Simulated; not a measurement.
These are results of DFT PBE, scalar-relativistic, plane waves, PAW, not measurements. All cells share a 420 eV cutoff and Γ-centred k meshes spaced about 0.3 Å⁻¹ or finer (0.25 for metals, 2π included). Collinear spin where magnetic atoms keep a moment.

Relaxed structures of ScF₆, with energies over the first row. Coordination counts F atoms around Sc (those within 1.25 times the shortest such distance or 1.15 times the sum of covalent radii, 1.27 where that leaves under three).

```json
{"#": "1", "form": "P-1", "sites": "Sc 1f; F 2i, 2i, 2i", "V (Å³/atom)": "18.1", "coordination": "Sc 6", "ΔE (meV/atom)": "0", "moments": "ferromagnetic moments up to 0.5 μB"}
{"#": "2", "form": "P4/mmm", "sites": "Sc 1a; F 2h, 2g, 2f", "V (Å³/atom)": "15.3", "coordination": "Sc 6", "ΔE (meV/atom)": "37", "moments": "ferromagnetic moments up to 0.4 μB"}
```

A further structure, relaxed alike (no moments):

```
Sc F
1.0
     5.69793    0.00000    0.00000
    -2.84896    4.93455    0.00000
     0.00000    0.00000    9.10557
Sc F
2 12
Direct
  0.66667 0.33333 0.00000
  0.33333 0.66667 0.00000
  0.45856 0.00000 0.42671
  0.54144 0.00000 0.57329
  0.54144 0.54144 0.42671
  0.45856 0.45856 0.57329
  0.00000 0.54144 0.57329
  0.00000 0.45856 0.42671
  0.60528 0.60528 0.11787
  0.00000 0.60528 0.88213
  0.39472 0.00000 0.11787
  0.39472 0.39472 0.88213
  0.00000 0.39472 0.11787
  0.60528 0.00000 0.88213
```

Q: Place it among the others.

A: It is the lowest, 84 meV/atom below row 1, with space group P-31m (No. 162) and 18.3 Å³/atom. Counting F atoms around Sc, this cell and row 1 both have Sc 6. This cell and row 1 both hold F–F pairs. Sc is surrounded by 6 F at 2.05 Å; around F on its first site lies 1 F at 1.42 Å; F on its second site has 2 Sc at 2.05 Å.

Weakly bound directions are ill-defined at this level, which has no dispersion term (P-31m, P-1, P4/mmm), and this can change margins and order among such cells. Another magnetic order may lie lower. The further cell has imaginary phonons (to 39i cm⁻¹), so it is a saddle point at this level. With atoms moved at random, row 1 came back. Row 2 had no clear such test and can be a saddle point. Some candidate types were left out of the draw beforehand, so a known form may be missing.

Wall times, where recorded: PBE cell relaxation (3 runs, 7 to 14 atoms), 36 to 91 s each on one thread; PBE phonon run, 7.4 min on 3 threads. They ran on AMD EPYC 9R45 (Zen 5). Launch command of the longest: `dft run input.yaml --threads 3 --pin off --max-ram 7680MiB --backend cpu --events-out ev --progress --plain --runs-dir out`. The times give a sense of scale, and aren't a controlled comparison. The hosts were shared, and the program was a development build.
